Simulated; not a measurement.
Start of a relaxation of SnGe3:

```cif
data_structure
_symmetry_space_group_name_H-M 'R-3m:H'
_symmetry_Int_Tables_number 166
_cell_length_a 4.1500
_cell_length_b 4.1500
_cell_length_c 40.6700
_cell_angle_alpha 90.000
_cell_angle_beta 90.000
_cell_angle_gamma 120.000
_cell_volume 606.60
loop_
_atom_site_label
_atom_site_type_symbol
_atom_site_symmetry_multiplicity
_atom_site_Wyckoff_symbol
_atom_site_fract_x
_atom_site_fract_y
_atom_site_fract_z
_atom_site_occupancy
Sn1 Sn 6 c 0.66667 0.33333 0.67708 1
Ge1 Ge 6 c 0.66667 0.33333 0.92708 1
Ge2 Ge 6 c 0.00000 0.00000 0.90625 1
Ge3 Ge 6 c 0.33333 0.66667 0.82292 1
```

These are results of an electronic-structure code, DFT PBE, scalar-relativistic, plane waves, PAW, not measurements. Cutoff 420 eV, Gaussian smearing, Γ-centred meshes. Cell and atoms relax first on a coarse mesh, the cell is then made exact in the group found at 0.06 to 0.08 Å, and last on a converged mesh; the steps can't lower the symmetry of their start. No spin polarisation.

A guess keeps its type if space group and coordination stay and the shape of the cell changes little (axis ratios within about 15 %, angles within 6°); the volume may change.

**Question.** Will the relaxed cell still be of the starting type?

**Answer.** It keeps its type. The symmetry stays R-3m (No. 166). The volume per atom grows by 7.0 %, from 25.3 to 27.0 Å³. The shortest distance goes from 2.54 Å (Sn–Ge, Ge–Ge and Sn–Sn) to 2.51 Å (Ge–Ge). The ratio c/a of the conventional cell changes by a factor of 1.02. Counting neighbours within 15 % of an atom's shortest distance, the start has Ge 4, Sn 4 and the end Ge 4, Sn 4.

The zero of energy is the elements' standard structures at the same level; no fitted shifts are applied. The references include grey tin.

**Question.** At what energy does it end?

**Answer.** +0.08 eV/atom. A positive value: parting into the elements would lower its energy.

The last run used a 12×12×12 mesh for its 8-atom cell and Gaussian smearing of 0.10 eV. Symmetry constrained the relaxation, so the result can be a saddle point. Another cell of the same search, in I-42d, lies 52 meV/atom lower, so this cell isn't the stable form at this level.

Run times: 3 of the runs behind this (PBE cell relaxation; inputs of 8 atoms) took 66 s to 17 min of wall time each, on one thread of Arm Neoverse V1. Launch command: `dft run input.yaml --threads 1 --pin off --max-ram 2560MiB --backend cpu --events-out ev --progress --plain --runs-dir out`. The hosts were shared, so the times are rough. The program was a development build.
